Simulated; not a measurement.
The calculation used an electronic-structure code, DFT PBE, scalar-relativistic, plane waves, PAW. All cells share a 420 eV cutoff and Γ-centred k meshes spaced at most about 0.3 Å⁻¹ (2π included). No spin polarisation.

All energies are static (0 K, no zero-point motion).

Compare these two cells of SnPb3O4, each relaxed at this level.

A.

```cif
data_structure
_symmetry_space_group_name_H-M 'P4mm'
_symmetry_Int_Tables_number 99
_cell_length_a 5.6569
_cell_length_b 5.6569
_cell_length_c 5.4569
_cell_angle_alpha 90.000
_cell_angle_beta 90.000
_cell_angle_gamma 90.000
_cell_volume 174.62
loop_
_atom_site_label
_atom_site_type_symbol
_atom_site_symmetry_multiplicity
_atom_site_Wyckoff_symbol
_atom_site_fract_x
_atom_site_fract_y
_atom_site_fract_z
_atom_site_occupancy
Sn1 Sn 1 a 0.00000 0.00000 0.80064 1
Pb1 Pb 2 c 0.00000 0.50000 0.22230 1
Pb2 Pb 1 b 0.50000 0.50000 0.77493 1
O1 O 4 d 0.75477 0.75477 0.99496 1
```

B.

```cif
data_structure
_symmetry_space_group_name_H-M 'P4mm'
_symmetry_Int_Tables_number 99
_cell_length_a 4.0018
_cell_length_b 4.0018
_cell_length_c 10.9130
_cell_angle_alpha 90.000
_cell_angle_beta 90.000
_cell_angle_gamma 90.000
_cell_volume 174.76
loop_
_atom_site_label
_atom_site_type_symbol
_atom_site_symmetry_multiplicity
_atom_site_Wyckoff_symbol
_atom_site_fract_x
_atom_site_fract_y
_atom_site_fract_z
_atom_site_occupancy
Sn1 Sn 1 b 0.50000 0.50000 0.39244 1
Pb1 Pb 1 a 0.00000 0.00000 0.11676 1
Pb2 Pb 1 a 0.00000 0.00000 0.60553 1
Pb3 Pb 1 b 0.50000 0.50000 0.89483 1
O1 O 2 c 0.00000 0.50000 0.00354 1
O2 O 2 c 0.00000 0.50000 0.49168 1
```

Question: Which arrangement of the elements on these sites is preferred, and by what margin?

Answer: A is lower, by 13 meV/atom. The two share one framework of sites and differ in which element sits where. A has space group P4mm (No. 99), 21.8 Å³/atom and a gap of 1.33 eV on its mesh; B has space group P4mm (No. 99), 21.8 Å³/atom and a gap of 1.48 eV. Counting O atoms around Pb and Sn (those within 1.25 times the shortest such distance or 1.15 times the sum of covalent radii), A and B both have Sn 4, Pb 4. In A, Sn has 4 O at 2.23 Å; Pb on a site of symmetry 2mm is surrounded by 4 O at 2.35 Å; O is surrounded by 1 Sn at 2.23 Å, 3 Pb at 2.35–2.37 Å and 4 O at 2.77–2.88 Å; 1 more site not described. In B, Sn is surrounded by 4 O at 2.28 Å; Pb on its first site has 4 O at 2.35 Å; O on its first site is surrounded by 4 Pb at 2.33–2.35 Å and 4 O at 2.83 Å; 3 more sites not described. Both come from invented guesses. Shaken at random and relaxed again, B came back.

Weakly bound directions are ill-defined at this level, which has no dispersion term (P4mm at 21.8 Å³/atom), and this can change margins and order among such cells. These runs have no spin–orbit coupling, which can matter for Pb. Kohn–Sham gaps at this level usually fall short of measured ones. The missing spin–orbit coupling can work the other way here. Cells without such a test can be saddle points.
